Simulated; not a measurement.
**InSb wire along [110], 42 atoms a period, H-terminated: bands by functional and under strain**

What gap, if any, does the InSb wire along [110], 42 atoms a period, H-terminated have, and how does it change with the functional and under strain?

Main program and level: unnamed code; DFT PBE, plane waves, PAW; relaxation of a wire's period; PAW set soft_1, in the first sound run; inputs show where later runs differ.

## Step 1: The structure

The cell holds 62 atoms: 21 Sb, 20 H and 21 In. Cell: a = 27.071 Å, b = 28.459 Å, c = 4.688 Å, α = 90.0°, β = 90.0°, γ = 90.0°. Vacuum lies along a and b. The structure's axis is c.

## Step 2: The relaxed wire

Band widths follow the bond lengths, so the wire is relaxed first. The atoms and the third cell vector are free; the box across stays fixed as vacuum. A Fermi-Dirac smearing is set since the result may be a metal. The pressure printed is a third of the stress's trace over the whole box, vacuum included; only the stress along the axis is relaxed.

Contents of input.yaml:

```yaml
crystal:
  lattice:
    - [27.071, 0.0, 0.0]
    - [0.0, 28.459, 0.0]
    - [0.0, 0.0, 4.6881179593]
  atoms:
    - { symbol: Sb, position: [0.162918362, 0.582369683, 0.0] }
    - { symbol: H, position: [0.18618372, 0.284202465, 0.0] }
    - { symbol: In, position: [0.224146244, 0.664735858, 0.0] }
    - { symbol: In, position: [0.224146244, 0.500003508, 0.0] }
    - { symbol: Sb, position: [0.407829891, 0.252904982, 0.0] }
    - { symbol: Sb, position: [0.407829891, 0.582369683, 0.0] }
    - { symbol: H, position: [0.431095249, 0.119470115, 0.0] }
    - { symbol: In, position: [0.469057773, 0.664735858, 0.0] }
    - { symbol: In, position: [0.469057773, 0.500003508, 0.0] }
    - { symbol: In, position: [0.469057773, 0.829468209, 0.0] }
    - { symbol: Sb, position: [0.65274142, 0.252904982, 0.0] }
    - { symbol: Sb, position: [0.65274142, 0.582369683, 0.0] }
    - { symbol: H, position: [0.690064126, 0.797310018, 0.0] }
    - { symbol: In, position: [0.713969302, 0.664735858, 0.0] }
    - { symbol: In, position: [0.713969302, 0.500003508, 0.0] }
    - { symbol: H, position: [0.87438759, 0.417637333, 0.189989901] }
    - { symbol: H, position: [0.87438759, 0.582369683, 0.189989901] }
    - { symbol: H, position: [0.125595656, 0.417637333, 0.30478521] }
    - { symbol: H, position: [0.125595656, 0.582369683, 0.30478521] }
    - { symbol: Sb, position: [0.285374126, 0.335271158, 0.5] }
    - { symbol: Sb, position: [0.285374126, 0.664735858, 0.5] }
    - { symbol: Sb, position: [0.285374126, 0.500003508, 0.5] }
    - { symbol: H, position: [0.308639485, 0.20183629, 0.5] }
    - { symbol: H, position: [0.308639485, 0.798170726, 0.5] }
    - { symbol: In, position: [0.346602008, 0.252904982, 0.5] }
    - { symbol: In, position: [0.346602008, 0.417637333, 0.5] }
    - { symbol: In, position: [0.346602008, 0.582369683, 0.5] }
    - { symbol: In, position: [0.346602008, 0.747102034, 0.5] }
    - { symbol: Sb, position: [0.530285655, 0.335271158, 0.5] }
    - { symbol: Sb, position: [0.530285655, 0.170538807, 0.5] }
    - { symbol: Sb, position: [0.530285655, 0.664735858, 0.5] }
    - { symbol: Sb, position: [0.530285655, 0.500003508, 0.5] }
    - { symbol: Sb, position: [0.530285655, 0.829468209, 0.5] }
    - { symbol: H, position: [0.567608361, 0.120330823, 0.5] }
    - { symbol: H, position: [0.567608361, 0.879676193, 0.5] }
    - { symbol: In, position: [0.591513537, 0.252904982, 0.5] }
    - { symbol: In, position: [0.591513537, 0.417637333, 0.5] }
    - { symbol: In, position: [0.591513537, 0.582369683, 0.5] }
    - { symbol: In, position: [0.591513537, 0.747102034, 0.5] }
    - { symbol: Sb, position: [0.775197184, 0.335271158, 0.5] }
    - { symbol: Sb, position: [0.775197184, 0.664735858, 0.5] }
    - { symbol: Sb, position: [0.775197184, 0.500003508, 0.5] }
    - { symbol: H, position: [0.81251989, 0.285063174, 0.5] }
    - { symbol: H, position: [0.81251989, 0.714943842, 0.5] }
    - { symbol: In, position: [0.836425066, 0.417637333, 0.5] }
    - { symbol: In, position: [0.836425066, 0.582369683, 0.5] }
    - { symbol: H, position: [0.125595656, 0.417637333, 0.69521479] }
    - { symbol: H, position: [0.125595656, 0.582369683, 0.69521479] }
    - { symbol: H, position: [0.87438759, 0.417637333, 0.810010099] }
    - { symbol: H, position: [0.87438759, 0.582369683, 0.810010099] }
    - { symbol: Sb, position: [0.162918362, 0.417637333, 0.0] }
    - { symbol: H, position: [0.18618372, 0.715804551, 0.0] }
    - { symbol: In, position: [0.224146244, 0.335271158, 0.0] }
    - { symbol: Sb, position: [0.407829891, 0.417637333, 0.0] }
    - { symbol: Sb, position: [0.407829891, 0.747102034, 0.0] }
    - { symbol: H, position: [0.431095249, 0.880536901, 0.0] }
    - { symbol: In, position: [0.469057773, 0.335271158, 0.0] }
    - { symbol: In, position: [0.469057773, 0.170538807, 0.0] }
    - { symbol: Sb, position: [0.65274142, 0.417637333, 0.0] }
    - { symbol: Sb, position: [0.65274142, 0.747102034, 0.0] }
    - { symbol: H, position: [0.690064126, 0.202696998, 0.0] }
    - { symbol: In, position: [0.713969302, 0.335271158, 0.0] }
kpoints:
  mp_grid: { grid: [1, 1, 18] }
scf:
  occupations: { method: fermi_dirac, width: 0.05 }
hamiltonian:
  xc: pbe
  pseudopotentials: { kind: paw, paw: { folder: soft_1 } }
relax:
  cell: { fix: [a, b, alpha, beta, gamma] }
  max_steps: 45
  f_tol: 0.03
```

On the command line:

```bash
$ dft run input.yaml --threads 16 --pin off --max-ram 61440MiB --backend cuda --events-out ev --progress --plain --runs-dir out --max-vram 78GiB
```

Numbers of over 12 decimals in the logs are rounded to 6 here.

Output:

```text
Engine: dft, aarch64-unknown-linux-gnu
Pseudopotentials: kind: paw
Pseudopotential: Sb, paw, valence charge 15, recommended cutoff 420 eV (normal), soft_1/Sb.paw
Pseudopotential: H, paw, valence charge 1, recommended cutoff 420 eV (normal), soft_1/H.paw
Pseudopotential: In, paw, valence charge 13, recommended cutoff 420 eV (normal), soft_1/In.paw
Functional definition: PBE
  parameter kappa = 0.804
  parameter beta = 0.066725
  exchange = pbe_x(kappa = kappa, mu = beta*pi^2/3)
  correlation = pbe_c(beta = beta)
[...]
Crystal: 62 atoms, lattice volume = 3611.790 Å³
Basis set: ecut = 420 eV, 70519 PW (Γ), exchange–correlation on 384×384×64 points (8 copies of the dense FFT grid, shifted against one another)
Bands: 366, of which v1, the nominal top of the filled ones, is band 304 counted from 1 (303 counted from 0)
Symmetry: 4 space group operations
Space group: Pmm2 (ITA 25), of the structure as read, at distance tolerance 1.5e-4 Å
k-points: 10 of 18
Non-local potential: Sb, projectors of the file, l = 0: 2, l = 1: 2, l = 2: 2, l = 3: 1
Non-local potential: H, projectors of the file, l = 0: 2, l = 1: 1
Non-local potential: In, projectors of the file, l = 0: 2, l = 1: 2, l = 2: 2, l = 3: 1
PAW form: soft (Blöchl's): semilocal exchange-correlation on the pseudo side does not see the compensation charge
PAW one-centre angular grid: Sb, 590 points (default); XC on 64 Gauss nodes
PAW one-centre angular grid: H, 110 points (default); XC on 64 Gauss nodes
PAW one-centre angular grid: In, 590 points (default); XC on 64 Gauss nodes
Initial density: superposition of atomic densities (neutral atoms: chi_scale 0, normalization atom)
Initial wavefunctions: pseudopotential atomic-orbital guess
[...]
Functional: x = pbe(κ = 0.804, μ = 0.219515), c = pbe(β = 0.066725)
SCF iter   1: F=—  HF=-254050.648813 eV  |F-HF|=—  |Δ(HF+E_count)|=         —  Δρ=2.48e-2  dr2=3.02e1  ethr=3.10e-3  ⟨swp⟩=6.2  Hψ=14827  notcnv=0  defer=202
preconditioner: auto → Resta (q_TF=auto, 2.027 Å⁻¹)  ε∞=2.0  [insulator: Δε(μ)=0.486 eV  Ē_g=12.422 eV  σ=0.050 eV  W_gap=0.98  n_scr=532 (ndim 8)  ℏωp=12.3 eV  f_vac=0.500  D(μ)=0.04/eV (n_scr^D=0)  ε∞_Penn≈2.0  vacuum switching on, ρ_ref=1.1e-2 e/Å³]
SCF iter   2: F=—  HF=-254044.507837 eV  |F-HF|=—  |Δ(HF+E_count)|=    6.14e0  Δρ=1.00e-2  dr2=1.51e1  ethr=3.10e-3  ⟨swp⟩=3.2  Hψ=5825  notcnv=0  defer=509
preconditioner: auto → LDOS  [metal: Δε(μ)=0.032 eV  Ē_g=12.619 eV  σ=0.050 eV  W_gap=0.15  n_scr=532 (ndim 8)  ℏωp=12.3 eV  f_vac=0.508  D(μ)=5.22/eV (n_scr^D=16)  β→1.0]
SCF iter   3: F=—  HF=-254043.669565 eV  |F-HF|=—  |Δ(HF+E_count)|=   8.38e-1  Δρ=4.15e-3  dr2=4.92e0  ethr=2.49e-3  ⟨swp⟩=3.0  Hψ=5102  notcnv=0  defer=394
[...]
SCF iter  13: F=-254042.993418 eV  HF=-254042.993418 eV  |F-HF|=7.90e-8  |Δ(HF+E_count)|=   3.03e-7  Δρ=9.43e-7  dr2=4.63e-8  ethr=1.64e-11  ⟨swp⟩=4.0  Hψ=11724  notcnv=0
SCF 1 converged in 13 iterations: F = -254042.993418 eV  dr2 = 4.63e-8
  greatest PAW one-centre occupation: 0.995 electrons in one spin orbital (limit 2), on the Sb atom at site 0 (counted from 0), in its partial waves of l = 2
relax step   1: F+E_penalty+E_count = -254042.99341816 eV  Δ(F+E_penalty+E_count) = +0.000e0 eV  max|allowed force component| = 9.764e-1 eV/Å  Δτ_max = 0.0000 Å  P = -0.117 GPa  Ω = 3611.790 Å³  fix = [a, b, alpha, beta, gamma]  reactions: a -0.182, b -0.205 GPa  (13 SCF iters, dr2 threshold 1.00e-7 eV, accepted)
[...]
Crystal: 62 atoms, lattice volume = 3629.489 Å³
Basis set: ecut = 420 eV, 70783 PW (Γ), exchange–correlation on 384×384×64 points (8 copies of the dense FFT grid, shifted against one another)
[...]
iter 1 solved again at ethr=1.27e-4 eV; its pass at ethr=3.10e-3 eV (dr2=7.75e-1 eV) is discarded
[...]
SCF iter   8: F=-254043.832801 eV  HF=-254043.832801 eV  |F-HF|=2.48e-7  |Δ(HF+E_count)|=   1.35e-5  Δρ=1.12e-5  dr2=5.49e-6  ethr=1.02e-9  ⟨swp⟩=5.0  Hψ=12065  notcnv=0
SCF 2 converged in 8 iterations: F = -254043.832801 eV  dr2 = 5.49e-6
  greatest PAW one-centre occupation: 0.995 electrons in one spin orbital (limit 2), on the Sb atom at site 50 (counted from 0), in its partial waves of l = 2
relax step   2: F+E_penalty+E_count = -254043.83280123 eV  Δ(F+E_penalty+E_count) = -8.394e-1 eV  max|allowed force component| = 4.872e-1 eV/Å  Δτ_max = 0.1945 Å  P = -0.021 GPa  Ω = 3629.489 Å³  energy of the carried Pulay correction = -1.627e-3 eV  fix = [a, b, alpha, beta, gamma]  reactions: a -0.094, b +0.066 GPa  (8 SCF iters, dr2 threshold 6.20e-6 eV, accepted)
[...]
relax step   3: F+E_penalty+E_count = -254044.13481415 eV  Δ(F+E_penalty+E_count) = -3.020e-1 eV  max|allowed force component| = 1.257e-1 eV/Å  Δτ_max = 0.1950 Å  P = +0.018 GPa  Ω = 3636.758 Å³  energy of the carried Pulay correction = -2.292e-3 eV  fix = [a, b, alpha, beta, gamma]  reactions: a -0.011, b +0.045 GPa  (9 SCF iters, dr2 threshold 6.20e-6 eV, accepted)
[...]
relax step   4: F+E_penalty+E_count = -254044.16487185 eV  Δ(F+E_penalty+E_count) = -3.006e-2 eV  max|allowed force component| = 5.084e-2 eV/Å  Δτ_max = 0.0728 Å  P = -0.014 GPa  Ω = 3641.627 Å³  energy of the carried Pulay correction = -2.738e-3 eV  fix = [a, b, alpha, beta, gamma]  reactions: a -0.027, b -0.008 GPa  (8 SCF iters, dr2 threshold 9.87e-7 eV, accepted)
[...]
relax step   5: F+E_penalty+E_count = -254044.17437908 eV  Δ(F+E_penalty+E_count) = -9.507e-3 eV  max|allowed force component| = 5.055e-2 eV/Å  Δτ_max = 0.1122 Å  P = +0.000 GPa  Ω = 3641.269 Å³  energy of the carried Pulay correction = -2.705e-3 eV  fix = [a, b, alpha, beta, gamma]  reactions: a -0.003, b +0.002 GPa  (10 SCF iters, dr2 threshold 1.62e-7 eV, accepted)
[...]
relax step   6: F+E_penalty+E_count = -254044.17756801 eV  Δ(F+E_penalty+E_count) = -3.189e-3 eV  max|allowed force component| = 3.381e-2 eV/Å  Δτ_max = 0.0336 Å  P = +0.001 GPa  Ω = 3641.261 Å³  energy of the carried Pulay correction = -2.704e-3 eV  fix = [a, b, alpha, beta, gamma]  reactions: a -0.005, b +0.005 GPa  (9 SCF iters, dr2 threshold 1.60e-7 eV, accepted)
[...]
relax step   7: F+E_penalty+E_count = -254044.17818385 eV  Δ(F+E_penalty+E_count) = -6.158e-4 eV  max|allowed force component| = 6.188e-3 eV/Å  Δτ_max = 0.0079 Å  P = -0.000 GPa  Ω = 3641.456 Å³  energy of the carried Pulay correction = -2.722e-3 eV  fix = [a, b, alpha, beta, gamma]  reactions: a -0.005, b +0.003 GPa  (8 SCF iters, dr2 threshold 7.14e-8 eV, accepted)
[...]
relax step   8: F+E_penalty+E_count = -254044.18096082 eV  Δ(F+E_penalty+E_count) = -2.777e-3 eV  max|allowed force component| = 6.187e-3 eV/Å  Δτ_max = 0.0000 Å  P = +0.000 GPa  Ω = 3641.456 Å³  fix = [a, b, alpha, beta, gamma]  reactions: a -0.004, b +0.003 GPa  stress off target by 1.81e-3 GPa on what of the cell is left free  SCF on the basis re-selected at this cell (its energy is not comparable with the rows above)  (7 SCF iters)
[...]
- { symbol: H, position: [0.182171, 0.279445, 0] }
    - { symbol: In, position: [0.227594, 0.677256, 0] }
    - { symbol: In, position: [0.230421, 0.500003508, 0] }
    - { symbol: Sb, position: [0.406519, 0.251733, 0] }
    - { symbol: Sb, position: [0.407880, 0.583485, 0] }
    - { symbol: H, position: [0.430075, 0.114808, 0] }
    - { symbol: In, position: [0.468201, 0.667041, 0] }
    - { symbol: In, position: [0.468457, 0.500003508, 0] }
    - { symbol: In, position: [0.463351, 0.832852, 0] }
    - { symbol: Sb, position: [0.648198, 0.259690, 0] }
    - { symbol: Sb, position: [0.652770, 0.579721, 0] }
    - { symbol: H, position: [0.683232, 0.790649, 0] }
    - { symbol: In, position: [0.714757, 0.660988, 0] }
    - { symbol: In, position: [0.719915, 0.500003508, 0] }
    - { symbol: H, position: [0.874881, 0.417345, 0.167850] }
    - { symbol: H, position: [0.874881, 0.582662, 0.167850] }
    - { symbol: H, position: [0.132173, 0.419806, 0.267769] }
    - { symbol: H, position: [0.132173, 0.580201, 0.267769] }
    - { symbol: Sb, position: [0.286520, 0.332170, 0.5] }
    - { symbol: Sb, position: [0.286520, 0.667837, 0.5] }
    - { symbol: Sb, position: [0.289725, 0.500003508, 0.5] }
    - { symbol: H, position: [0.307181, 0.198737, 0.5] }
    - { symbol: H, position: [0.307181, 0.801270, 0.5] }
    - { symbol: In, position: [0.346114, 0.247668, 0.5] }
    - { symbol: In, position: [0.347604, 0.414424, 0.5] }
    - { symbol: In, position: [0.347604, 0.585583, 0.5] }
    - { symbol: In, position: [0.346114, 0.752339, 0.5] }
    - { symbol: Sb, position: [0.529021, 0.336991, 0.5] }
    - { symbol: Sb, position: [0.523589, 0.175206, 0.5] }
    - { symbol: Sb, position: [0.529021, 0.663016, 0.5] }
    - { symbol: Sb, position: [0.529090, 0.500003508, 0.5] }
    - { symbol: Sb, position: [0.523589, 0.824801, 0.5] }
    - { symbol: H, position: [0.562759, 0.127732, 0.5] }
    - { symbol: H, position: [0.562759, 0.872275, 0.5] }
    - { symbol: In, position: [0.588113, 0.254103, 0.5] }
    - { symbol: In, position: [0.592263, 0.418642, 0.5] }
    - { symbol: In, position: [0.592263, 0.581365, 0.5] }
    - { symbol: In, position: [0.588113, 0.745904, 0.5] }
    - { symbol: Sb, position: [0.774097, 0.344413, 0.5] }
    - { symbol: Sb, position: [0.774097, 0.655594, 0.5] }
    - { symbol: Sb, position: [0.779508, 0.500003508, 0.5] }
    - { symbol: H, position: [0.802388, 0.290267, 0.5] }
    - { symbol: H, position: [0.802388, 0.709740, 0.5] }
    - { symbol: In, position: [0.847633, 0.421362, 0.5] }
    - { symbol: In, position: [0.847633, 0.578645, 0.5] }
    - { symbol: H, position: [0.132173, 0.419806, 0.732231] }
    - { symbol: H, position: [0.132173, 0.580201, 0.732231] }
    - { symbol: H, position: [0.874881, 0.417345, 0.832150] }
    - { symbol: H, position: [0.874881, 0.582662, 0.832150] }
    - { symbol: Sb, position: [0.174487, 0.414083, 0] }
    - { symbol: H, position: [0.182171, 0.720562, 0] }
    - { symbol: In, position: [0.227594, 0.322751, 0] }
    - { symbol: Sb, position: [0.407880, 0.416522, 0] }
    - { symbol: Sb, position: [0.406519, 0.748274, 0] }
    - { symbol: H, position: [0.430075, 0.885199, 0] }
    - { symbol: In, position: [0.468201, 0.332966, 0] }
    - { symbol: In, position: [0.463351, 0.167155, 0] }
    - { symbol: Sb, position: [0.652770, 0.420286, 0] }
    - { symbol: Sb, position: [0.648198, 0.740317, 0] }
    - { symbol: H, position: [0.683232, 0.209358, 0] }
    - { symbol: In, position: [0.714757, 0.339019, 0] }
```

It took 33 s on 1 × NVIDIA GB200 with 16 threads of Arm Neoverse V2, shared host; peak memory 2.2 GiB.

The steps of the relaxation:

| step | energy less that of the first step (eV) | largest force component (eV/Å) | pressure (GPa) | volume (Å³) |
| --- | --- | --- | --- | --- |
| 1 | 0.0000 | 0.9764 | -0.12 | 3611.79 |
| 2 | -0.8394 | 0.4872 | -0.02 | 3629.49 |
| 3 | -1.1414 | 0.1257 | 0.02 | 3636.76 |
| 4 | -1.1715 | 0.0508 | -0.01 | 3641.63 |
| 5 | -1.1810 | 0.0506 | 0.00 | 3641.27 |
| 6 | -1.1842 | 0.0338 | 0.00 | 3641.26 |
| 7 | -1.1848 | 0.0062 | 0.00 | 3641.46 |
| 8 | -1.1875 | 0.0062 | 0.00 | 3641.46 |

The run keeps the 4 symmetry operations that it works with, so distortions that break them were not tested.

| cell as run | before | after | change |
| --- | --- | --- | --- |
| c (Å) | 4.688 | 4.727 | +0.8 % |

The atoms that moved most (Å, along periodic axes as changes of fractional coordinates times the final cell, across vacuum about the mean position):

| atom | dx | dy | dz | length |
| --- | --- | --- | --- | --- |
| In53 | 0.093 | -0.356 | 0.000 | 0.368 |
| In3 | 0.093 | 0.356 | 0.000 | 0.368 |
| Sb1 | 0.313 | 0.101 | 0.000 | 0.329 |
| Sb51 | 0.313 | -0.101 | 0.000 | 0.329 |
| In46 | 0.303 | -0.106 | 0.000 | 0.321 |
| In45 | 0.303 | 0.106 | 0.000 | 0.321 |
| H44 | -0.274 | -0.148 | 0.000 | 0.312 |
| H43 | -0.274 | 0.148 | 0.000 | 0.312 |

This step gave:

```
energy at zero smearing    : -254044.1801 eV
cell length along the wire : 4.727 Å
```

The cell's length comes to 4.727 Å with spin left out.

(Part 1 of 3 ends here.)

[Logs are printed without paths, hosts, clocks, repeated set-up lines and the standing remarks that a program may print on its own settings, such as how far it seeks lower states.]

[Hosts, paths, dates, database ids (printed as entryN), source tags and the programs' standing remarks are cut or masked in the printed files.]
